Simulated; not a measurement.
Method: DFT PBE, scalar-relativistic, plane waves, PAW. Settings: cutoff 420 eV, Γ-centred meshes spaced at most about 0.3 Å⁻¹, and about 0.25 Å⁻¹ or finer for metals (2π included), Gaussian smearing. No spin polarisation.

These are static total energies at zero pressure.

Problem. Order these relaxed structures of Hf4Te by energy, lowest first, with the energy over the lowest of them.
A.

```
CELL_PARAMETERS angstrom
3.75973 0.00000 0.00000
0.00000 3.75973 0.00000
0.00000 0.00000 17.16618
ATOMIC_POSITIONS crystal
Hf 0.00000 0.50000 0.72762
Hf 0.50000 0.00000 0.64172
Hf 0.50000 0.00000 0.82945
Hf 0.00000 0.50000 0.54953
Hf 0.50000 0.00000 0.45047
Hf 0.50000 0.00000 0.27238
Hf 0.00000 0.50000 0.35828
Hf 0.00000 0.50000 0.17055
Te 0.00000 0.50000 0.90773
Te 0.50000 0.00000 0.09227
```

B.

```
CELL_PARAMETERS angstrom
-3.72552 3.72552 2.01476
3.72552 -3.72552 2.01476
3.72552 3.72552 -2.01476
ATOMIC_POSITIONS crystal
Hf 0.59878 0.19355 0.79233
Hf 0.19355 0.40122 0.59478
Hf 0.40122 0.80645 0.20767
Hf 0.80645 0.59878 0.40523
Te 0.00000 0.00000 0.00000
```

C.

```
CELL_PARAMETERS angstrom
3.41617 0.00000 0.00000
-1.70808 2.95849 0.00000
0.00000 0.00000 11.55037
ATOMIC_POSITIONS crystal
Hf 0.66667 0.33333 0.81034
Hf 0.33333 0.66667 0.18966
Hf 0.66667 0.33333 0.39192
Hf 0.33333 0.66667 0.60808
Te 0.00000 0.00000 0.00000
```

Solution. A (0 meV/atom), B (84 meV/atom), C (113 meV/atom). Forms: A P4/nmm; B I4/m; C P-3m1. Counting Hf atoms around Te (those within 1.25 times the shortest such distance or 1.15 times the sum of covalent radii, 1.27 where that leaves under three): A has Te 5; B has Te 12; C has Te 6. All come from invented guesses.

For metals, differences of a few meV/atom aren't resolved. Spin–orbit coupling, which can matter for Hf and Te, is left out. Cells relaxed within their symmetry can be saddle points. Some types were kept out of the candidates beforehand, so the set may lack a known form.
